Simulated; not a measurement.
Method: DFT PBE, scalar-relativistic, plane waves, PAW. All cells share a 420 eV cutoff and Γ-centred k meshes spaced about 0.3 Å⁻¹ or finer (0.25 for metals, 2π included). No spin polarisation in the final relaxations.

These are static total energies at zero pressure. All come from trial cells, and lower structures may exist.

**Question.** These unrelaxed guesses for Sc2GaAs3 are each relaxed within their symmetry. Order them by the energy at which they end, lowest first.
A.

```
Sc Ga As
1.0
     3.32000   -5.73500    0.00000
     3.32000    5.73500    0.00000
    -2.24541    0.00000    6.37619
Sc Ga As
4 2 6
Direct
  0.00000 0.00000 0.50000
  0.33900 0.66100 0.50000
  0.66100 0.33900 0.50000
  0.50000 0.50000 0.00000
  0.83300 0.16700 0.00000
  0.16700 0.83300 0.00000
  0.42500 0.06700 0.77700
  0.93300 0.57500 0.22300
  0.57500 0.93300 0.22300
  0.06700 0.42500 0.77700
  0.78100 0.78100 0.77300
  0.21900 0.21900 0.22700
```

B.

```
Sc Ga As
1.0
    -1.93000    1.93000    8.15000
     1.93000   -1.93000    8.15000
     1.93000    1.93000   -8.15000
Sc Ga As
2 1 3
Cartesian
  0.0000 0.0000 10.8672
  0.0000 0.0000 5.4328
  0.0000 0.0000 0.0000
  0.0000 0.0000 13.5828
  0.0000 0.0000 2.7172
  0.0000 0.0000 8.1500
```

C.

```
Sc Ga As
1.0
     3.86000    0.00000    0.00000
    -1.93000    3.34286    0.00000
     0.00000    0.00000    9.39000
Sc Ga As
2 1 3
Direct
  0.66667 0.33333 0.65670
  0.33333 0.66667 0.34330
  0.00000 0.00000 0.00000
  0.00000 0.00000 0.50000
  0.66667 0.33333 0.16670
  0.33333 0.66667 0.83330
```

D.

```
Sc Ga As
1.0
    -1.93000    2.72000    5.79000
     1.93000   -2.72000    5.79000
     1.93000    2.72000   -5.79000
Sc Ga As
2 1 3
Cartesian
  0.0000 0.0000 7.7204
  0.0000 0.0000 3.8596
  0.0000 0.0000 0.0000
  1.9300 0.0000 1.9304
  0.0000 2.7200 3.8596
  0.0000 2.7200 0.0000
```

**Answer.** B (ends in I4/mmm, 0 meV/atom), C (ends in P-3m1, 43 meV/atom), D (ends in Immm, 62 meV/atom), A (ends in C2/m, 79 meV/atom).

Cells relaxed within their symmetry can be saddle points. Some types were kept out of the candidates beforehand, so the set may lack a known form.

Timing: 8 of the runs behind this (PBE cell relaxation; inputs of 6 to 12 atoms) took 17 s to 8.7 min of wall time each (median 2 min), on one thread of Intel Xeon Platinum 8375C (Ice Lake). Launch command: `dft run input.yaml --threads 1 --pin off --max-ram 2560MiB --backend cpu --events-out ev --progress --plain --runs-dir out`. The hosts were shared with other jobs. The program was a development build.
